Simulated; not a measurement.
The system is MgSe.

```
Mg Se
1.0
     3.05410    0.00000    0.00000
     0.00000    3.11211    0.00000
     0.00000    0.00000    4.87711
Mg Se
1 1
Direct
  0.00000 0.00000 0.00000
  0.00000 0.50000 0.50000
```

The cell was built by a generator and needn't be a form met in nature.

Base run:

```yaml
Program: an electronic-structure code
Functional: revPBE
Potentials_or_basis: built-in PAW
Cutoff: 420 eV
Density_cutoff: 1680 eV
k_mesh: 9 × 9 × 6
Occupations: fermi-dirac, width 0.05 eV
Spin: no spin polarisation
```

Its results: band gap on the k mesh none (metal or under the smearing width); pressure 0.9 GPa.

**Question.** After a change of settings the same cell gave: band gap on the k mesh none (metal or under the smearing width); pressure 2.7 GPa. Which change was it?
A. functional from revPBE to PBE; occupations from fermi-dirac, width 0.05 eV to gaussian, width 0.029 eV
B. functional from revPBE to RPBE
C. functional from revPBE to r2SCAN; cutoff from 420 eV to 500 eV; density cutoff from 1680 eV to 2000 eV
D. functional from revPBE to BLYP

**Answer.** D.

Caveats: the potentials were made for another functional, which shifts forces and pressure; the PAW data sets come from PBE, with cores solved anew for the run's functional, which leaves a small shift of forces and pressure.

Not every run made on this cell is shown here.

Time and hardware: 13 timed runs behind this (inputs of 2 atoms) took 2.3 to 31 s of wall time each (median 6.5 s), on 1 to 2 threads of various AMD EPYC, Arm Neoverse and Intel Xeon processors, plus one NVIDIA H100 GPU for 4 of the runs. The hosts were shared, and the program was a development build.
